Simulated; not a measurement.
# How far is this Al5GaP6 from the hull?

These are results of an electronic-structure code, DFT PBE, scalar-relativistic, plane waves, PAW, not measurements. All cells share a 420 eV cutoff and Γ-centred k meshes spaced at most about 0.3 Å⁻¹ (2π included). No spin polarisation.

The zero of energy is the elements' standard structures at the same level; no fitted shifts are applied. The references include black phosphorus.

All energies are static (0 K, no zero-point motion). The reference form of P is held partly by dispersion forces, which this level lacks.

The competitors are the elements and 5 reference phases of this chemical system (from databases or known types: Al3Ga, AlGa3, AlGaP2, AlP, GaP), relaxed at the same level; other known phases may be missing.

The candidate was reached from: Al and Ga ordered on zinc blende sites.

```xyz
12
Lattice="3.8945 0.0000 0.0000 0.0000 3.8945 0.0000 0.0000 0.0000 16.5182" Properties=species:S:1:pos:R:3 pbc="T T T"
Al    1.9472    1.9472   13.7655
Al    0.0000    0.0000   11.0126
Al    1.9472    1.9472    8.2591
Al    0.0000    0.0000    5.5056
Al    1.9472    1.9472    2.7527
Ga    0.0000    0.0000    0.0000
P     1.9472    0.0000   12.3894
P     0.0000    1.9472    9.6358
P     1.9472    0.0000    6.8824
P     0.0000    1.9472    4.1288
P     1.9472    0.0000    1.3824
P     0.0000    1.9472   15.1358
```

Question: Where does it stand against these competitors?

Answer: Too close to call. Its formation energy is -0.599 eV/atom. The lowest competing mixture at this composition is this:

```json
{"phase": "AlP", "space group": "F-43m (No. 216)", "source": "Materials Project", "share of atoms": "0.8333", "ΔE_f (eV/atom)": "-0.633"}
{"phase": "GaP", "space group": "F-43m (No. 216)", "source": "Materials Project", "share of atoms": "0.1667", "ΔE_f (eV/atom)": "-0.432"}
```

The mixture lies at -0.599 eV/atom, and the candidate lies level with it within the noise. The candidate matches no cell in the subsets of the Crystallography Open Database and the Materials Project at hand.
